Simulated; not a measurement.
## Polymorphs of Ta₇Ti

All numbers below come from DFT PBE, scalar-relativistic, plane waves, PAW. Settings: cutoff 420 eV, Γ-centred meshes spaced at most about 0.3 Å⁻¹, and about 0.25 Å⁻¹ or finer for metals (2π included), Gaussian smearing. No spin polarisation.

Energies over the elements count from the elements' standard structures at the same level, with no fitted energy shifts.

All energies are static (0 K, no zero-point motion). Only the structures computed here compete, so a lower one can exist. For metals, differences of a few meV/atom aren't resolved. Spin–orbit coupling, which can matter for Ta, is left out.

Invented guesses were relaxed alike, and ends that match in structure were merged. ΔE counts from the first row. Coordination counts all near atoms (those within 1.25 times the shortest distance at each site; a plus sign parts nearer from farther groups). The ends were matched against large subsets of the Crystallography Open Database and the Materials Project, so a missing match doesn't prove that a structure is unreported.

```
#                         reached from  type and space group  atoms  Å³/atom    coordination  ΔE (meV/atom)  gap on mesh (eV)  in databases
1  a cell proposed by chemical analogy      P4/nmm (No. 129)     16     18.2  Ta 8+6, Ti 8+6              0              0.00      no match
2  a cell proposed by chemical analogy         Cmmm (No. 65)      8     18.1  Ta 8+6, Ti 8+6              1              0.00      no match
3                   Fe7Co type (Im-3m)       Im-3m (No. 229)      8     18.2  Ta 8+6, Ti 8+6              4              0.00      no match
4  a cell proposed by chemical analogy      P4/mmm (No. 123)      8     18.1  Ta 8+6, Ti 8+6              7              0.00      no match
5  a cell proposed by chemical analogy      P4/mmm (No. 123)      8     18.2  Ta 8+6, Ti 8+6             11              0.00      no match
```

The first two are tied within the noise. The first: Space group P4/nmm (No. 129), tetragonal, a = 3.319 Å, c = 26.411 Å. Ti has 4 Ta at 2.83 Å, 4 Ti at 2.89 Å, 2 Ta at 3.21–3.27 Å and 4 Ti at 3.32 Å; around Ta on its first site lie 8 Ta at 2.88 Å and 6 Ta at 3.31–3.32 Å; Ta on its second site has 8 Ta at 2.87–2.88 Å and 6 Ta at 3.31–3.33 Å; Ta on its third site is surrounded by 8 Ta at 2.87–2.88 Å and 6 Ta at 3.32–3.34 Å; around Ta on its fourth site lie 8 Ta at 2.87–2.88 Å and 6 Ta at 3.32–3.33 Å; 3 more sites not described. Its energy over the elements is +0.02 eV/atom. The formation energy is too near zero to say whether this cell lies below the elements. An observed structure of this formula, if there is one, may be missing.

```
CELL_PARAMETERS angstrom
3.31878 0.00000 0.00000
0.00000 3.31878 0.00000
0.00000 0.00000 26.41135
ATOMIC_POSITIONS crystal
Ti 0.00000 0.50000 0.96797
Ti 0.50000 0.00000 0.03203
Ta 0.50000 0.00000 0.40577
Ta 0.00000 0.50000 0.46876
Ta 0.00000 0.50000 0.59423
Ta 0.50000 0.00000 0.53124
Ta 0.50000 0.00000 0.27990
Ta 0.00000 0.50000 0.34269
Ta 0.00000 0.50000 0.72010
Ta 0.50000 0.00000 0.65731
Ta 0.00000 0.50000 0.84640
Ta 0.50000 0.00000 0.78323
Ta 0.50000 0.00000 0.90823
Ta 0.00000 0.50000 0.09177
Ta 0.50000 0.00000 0.15360
Ta 0.00000 0.50000 0.21677
```

The second: Space group Cmmm (No. 65), orthorhombic, a = 3.319 Å, b = 4.671 Å, c = 18.712 Å. Ti has 4 Ta at 2.85 Å, 4 Ti at 2.87 Å, 4 Ta at 3.29 Å and 2 Ti at 3.32 Å; Ta on a site of symmetry mm2 is surrounded by 2 Ti at 2.85 Å, 6 Ta at 2.87 Å, 2 Ti at 3.29 Å and 4 Ta at 3.30–3.32 Å; Ta on a second site of symmetry mm2 has 8 Ta at 2.87–2.88 Å and 6 Ta at 3.30–3.32 Å; around Ta on a third site of symmetry mm2 lie 8 Ta at 2.87–2.88 Å and 6 Ta at 3.31–3.32 Å; 1 more site not described. Counting all near atoms, the first and the second both have Ta 8+6, Ti 8+6. Cells relaxed within their symmetry can be saddle points.
